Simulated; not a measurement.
Input, command and steps of a relaxation.

```yaml
crystal:
  lattice:
    - [4.6432208609, 0.0, 0.0]
    - [0.0, 4.6432208609, 0.0]
    - [0.0, 0.0, 3.0587510747]
  atoms:
    - { symbol: Ba, position: [0.0, 0.0, 0.0] }
    - { symbol: Mo, position: [0.0, 0.5, 0.5] }
    - { symbol: Mo, position: [0.5, 0.0, 0.5] }
basis:
  ecutwfc: 420
kpoints:
  mp_grid: { grid: [4, 4, 6] }
hamiltonian:
  xc: pbe
scf:
  occupations: { method: gaussian, width: 0.1 }
  lower_state_search: "off"
output:
  forces: true
  stress: true
  eigenvalues: true
relax:
  adjacent_minimum: "off"
  f_tol: 0.04
  max_steps: 70
  cell: { stress_tol: 0.4 }
```

```bash
dft run input.yaml --threads 1 --pin off --max-ram 2560MiB --backend cpu --events-out ev --progress --plain --runs-dir out
```

Level of theory: DFT PBE, scalar-relativistic, plane waves, PAW.

Of 28 frames 10 are shown, positions in Å and forces in eV/Å; the SCF threshold varies from step to step. Steps run on the plane waves of an earlier cell, with a Pulay correction in the pressure. The basis is chosen afresh for the last frame, the zero of the energies, and at times for earlier ones too; energy and pressure step there, also at an unchanged geometry. Here that happened at steps 13 (-255 meV/atom, 10.1 GPa), 24 (-39 meV/atom, 1.9 GPa); the frames before carry an error of that size.

```xyz
3
Lattice="4.6432 0.0000 0.0000 0.0000 4.6432 0.0000 0.0000 0.0000 3.0588" Properties=species:S:1:pos:R:3:forces:R:3 pbc="T T T" step=1 free_energy_over_end_meV_per_atom=1681.96 pressure_GPa=5.24
Ba    0.0000    0.0000    0.0000    0.0000    0.0000    0.0000
Mo    0.0000    2.3216    1.5294    0.0000    0.0000    0.0000
Mo    2.3216    0.0000    1.5294    0.0000    0.0000    0.0000
3
Lattice="4.4615 0.0000 0.0000 0.0000 4.4615 0.0000 0.0000 0.0000 3.5042" Properties=species:S:1:pos:R:3:forces:R:3 pbc="T T T" step=4 free_energy_over_end_meV_per_atom=1542.54 pressure_GPa=-0.83
Ba    0.0000    0.0000    0.0000    0.0000    0.0000    0.0000
Mo    0.0000    2.2307    1.7521    0.0000    0.0000    0.0000
Mo    2.2307    0.0000    1.7521    0.0000    0.0000    0.0000
3
Lattice="4.1047 0.0000 0.0000 0.0000 4.1047 0.0000 0.0000 0.0000 3.9504" Properties=species:S:1:pos:R:3:forces:R:3 pbc="T T T" step=7 free_energy_over_end_meV_per_atom=1269.18 pressure_GPa=3.04
Ba    0.0000    0.0000    0.0000    0.0000    0.0000    0.0000
Mo    0.0000    2.0523    1.9752    0.0000    0.0000    0.0000
Mo    2.0523    0.0000    1.9752    0.0000    0.0000    0.0000
3
Lattice="3.8269 0.0000 0.0000 0.0000 3.8269 0.0000 0.0000 0.0000 4.3943" Properties=species:S:1:pos:R:3:forces:R:3 pbc="T T T" step=10 free_energy_over_end_meV_per_atom=931.13 pressure_GPa=1.88
Ba    0.0000    0.0000    0.0000    0.0000    0.0000    0.0000
Mo    0.0000    1.9135    2.1972    0.0000    0.0000    0.0000
Mo    1.9135    0.0000    2.1972    0.0000    0.0000    0.0000
3
Lattice="3.7878 0.0000 0.0000 0.0000 3.7878 0.0000 0.0000 0.0000 4.4828" Properties=species:S:1:pos:R:3:forces:R:3 pbc="T T T" step=13 free_energy_over_end_meV_per_atom=665.10 pressure_GPa=10.36
Ba    0.0000    0.0000    0.0000    0.0000    0.0000    0.0000
Mo    0.0000    1.8939    2.2414    0.0000    0.0000    0.0000
Mo    1.8939    0.0000    2.2414    0.0000    0.0000    0.0000
3
Lattice="3.7312 0.0000 0.0000 0.0000 3.7312 0.0000 0.0000 0.0000 4.9347" Properties=species:S:1:pos:R:3:forces:R:3 pbc="T T T" step=16 free_energy_over_end_meV_per_atom=360.35 pressure_GPa=5.89
Ba    0.0000    0.0000    0.0000    0.0000    0.0000    0.0000
Mo    0.0000    1.8656    2.4673    0.0000    0.0000    0.0000
Mo    1.8656    0.0000    2.4673    0.0000    0.0000    0.0000
3
Lattice="3.6678 0.0000 0.0000 0.0000 3.6678 0.0000 0.0000 0.0000 5.3897" Properties=species:S:1:pos:R:3:forces:R:3 pbc="T T T" step=19 free_energy_over_end_meV_per_atom=140.77 pressure_GPa=3.91
Ba    0.0000    0.0000    0.0000    0.0000    0.0000    0.0000
Mo    0.0000    1.8339    2.6948    0.0000    0.0000    0.0000
Mo    1.8339    0.0000    2.6948    0.0000    0.0000    0.0000
3
Lattice="3.6113 0.0000 0.0000 0.0000 3.6113 0.0000 0.0000 0.0000 5.8252" Properties=species:S:1:pos:R:3:forces:R:3 pbc="T T T" step=22 free_energy_over_end_meV_per_atom=63.20 pressure_GPa=0.80
Ba    0.0000    0.0000    0.0000    0.0000    0.0000    0.0000
Mo    0.0000    1.8057    2.9126    0.0000    0.0000    0.0000
Mo    1.8057    0.0000    2.9126    0.0000    0.0000    0.0000
3
Lattice="3.6182 0.0000 0.0000 0.0000 3.6182 0.0000 0.0000 0.0000 5.9802" Properties=species:S:1:pos:R:3:forces:R:3 pbc="T T T" step=25 free_energy_over_end_meV_per_atom=7.25 pressure_GPa=0.90
Ba    0.0000    0.0000    0.0000    0.0000    0.0000    0.0000
Mo    0.0000    1.8091    2.9901    0.0000    0.0000    0.0000
Mo    1.8091    0.0000    2.9901    0.0000    0.0000    0.0000
3
Lattice="3.6062 0.0000 0.0000 0.0000 3.6062 0.0000 0.0000 0.0000 6.1685" Properties=species:S:1:pos:R:3:forces:R:3 pbc="T T T" step=28 free_energy_over_end_meV_per_atom=0.00 pressure_GPa=0.06
Ba    0.0000    0.0000    0.0000    0.0000    0.0000    0.0000
Mo    0.0000    1.8031    3.0842    0.0000    0.0000    0.0000
Mo    1.8031    0.0000    3.0842    0.0000    0.0000    0.0000
```

The start puts this composition into another compound's structure type, which needn't suit it. At the end the space group is P4/mmm (tolerance 0.05 Å).

Time: 82 s on 1 thread of Arm Neoverse V1, with other jobs on the host, peak memory 0.36 GiB.

The k mesh is coarse.